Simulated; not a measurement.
**NbH2: reading a single point**

```
CELL_PARAMETERS angstrom
-0.03582 2.19169 2.21348
2.31205 -0.06155 2.23921
2.25223 2.15760 -0.00172
ATOMIC_POSITIONS crystal
Nb 0.13984 0.27371 0.28999
H 0.76659 0.78239 0.64449
H 0.01485 0.95995 0.99813
```

The numbers come from plane-wave PAW DFT: PBE, no spin polarisation, 420 eV, 7×7×7 (shifted by 0.5, 0.5, 0 steps) k points, fermi-dirac occupations (width 0.1 eV). Nothing was relaxed.

**Charges.** Bader charges in e: Nb +0.98, H -0.52 to -0.45. In the mean Nb gives up most and H takes most.
**Formation energy.** 0.02 eV an atom against the elements' usual phases (free molecules for gases, crystals otherwise, with no correction for O₂ or N₂), too near zero to call. Relaxing would lower it.
**At the Fermi level.** It is a metal, with about 1.2 states/eV a cell as the mean within 0.25 eV of the Fermi level, mostly Nb d (95 %).
**Contacts.** H–H at 1.66 Å: least valence density 0.35 e/Å³ and ELF 0.40 there. Nb–H at 1.83 Å: least valence density 0.57 e/Å³ and ELF 0.37 there. These are pseudo-fields; inside the PAW spheres they differ from the all-electron ones.
**Stress.** The pressure is 7.7 GPa (compression positive), so with the atoms held at these fractions the cell would first expand. The principal stresses -0.6, 8.1, 15.6 GPa differ, so its shape would change too.

Origin: a cell with a point defect, so it need not be a known compound. Caveats: the k mesh is coarse if the cell is a metal.

Run time: the run behind this (3 atoms in its input) took 25 s of wall time on 2 threads (processor not recorded). Command: `dft run input.yaml --threads 2 --pin off --max-ram 2560MiB --backend cpu --events-out ev --progress --plain --runs-dir out`. The program was a development build.
